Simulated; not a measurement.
## KInP2Se7: reading a single point

```yaml
crystal:
  lattice:
    - [4.66229, 5.31003, 0.00089]
    - [4.66275, -5.31043, 0.00279]
    - [1.03922, 0.00114, -6.64256]
  atoms:
    - { symbol: Se, position: [0.72203, 0.62650, 0.28818] }
    - { symbol: Se, position: [0.37213, 0.27580, 0.72121] }
    - { symbol: Se, position: [0.90778, 0.51938, 0.81617] }
    - { symbol: Se, position: [0.48444, 0.09434, 0.15484] }
    - { symbol: K, position: [0.90906, 0.09469, 0.49196] }
    - { symbol: P, position: [0.97591, 0.64760, 0.09232] }
    - { symbol: P, position: [0.36498, 0.04795, 0.90570] }
    - { symbol: In, position: [0.48209, 0.46672, 0.00910] }
    - { symbol: Se, position: [0.04051, 0.95648, 0.00162] }
    - { symbol: Se, position: [0.18385, 0.52590, 0.27277] }
    - { symbol: Se, position: [0.47753, 0.80137, 0.77210] }
```

Method: r2SCAN, no spin polarisation; PAW, plane waves to 500 eV, 3×3×3 Γ-centred mesh, gaussian occupations (width 0.021 eV), atoms fixed.

**Question.** Which orbitals make up the band edges?

**Answer.** Within 0.7 eV of the edges, the states project mainly on Se p (96 %) below the gap and on Se p (43 %) and In s (32 %) above it.

**Question.** Is it stable against the elements?

**Answer.** -0.32 eV an atom against the elements' usual phases (free molecules for gases, crystals otherwise, with no correction for O₂ or N₂), so it is bound against them; other compounds may still compete. Relaxing would lower it.

**Question.** Where is the largest force?

**Answer.** The largest is on Se2: 7.21 eV/Å, components (2.53, -3.96, 5.46). It makes 170° with the line to a nearest neighbour, P7 at 1.92 Å, pointing away from it.

**Question.** Is the cell too large or too small?

**Answer.** The pressure is 4.7 GPa (compression positive), so with the atoms held at these fractions the cell would first expand; the forces are large, so a full relaxation may end otherwise. The principal stresses 1.4, 4.1, 8.6 GPa differ, so its shape would change too.

**Question.** What is the band gap?

**Answer.** The gap on the k mesh is 1.46 eV; the mesh may miss the band edges, so the true gap of this level can be smaller.

Origin: a cell with some sites substituted, so it need not be a known compound. Caveats: an odd or shifted mesh can miss the band edges, so this level's true gap may be smaller; atoms or cell far from equilibrium.

The run behind this (11 atoms in its input) took 2.5 min of wall time on 2 threads (processor not recorded). The program was a development build.
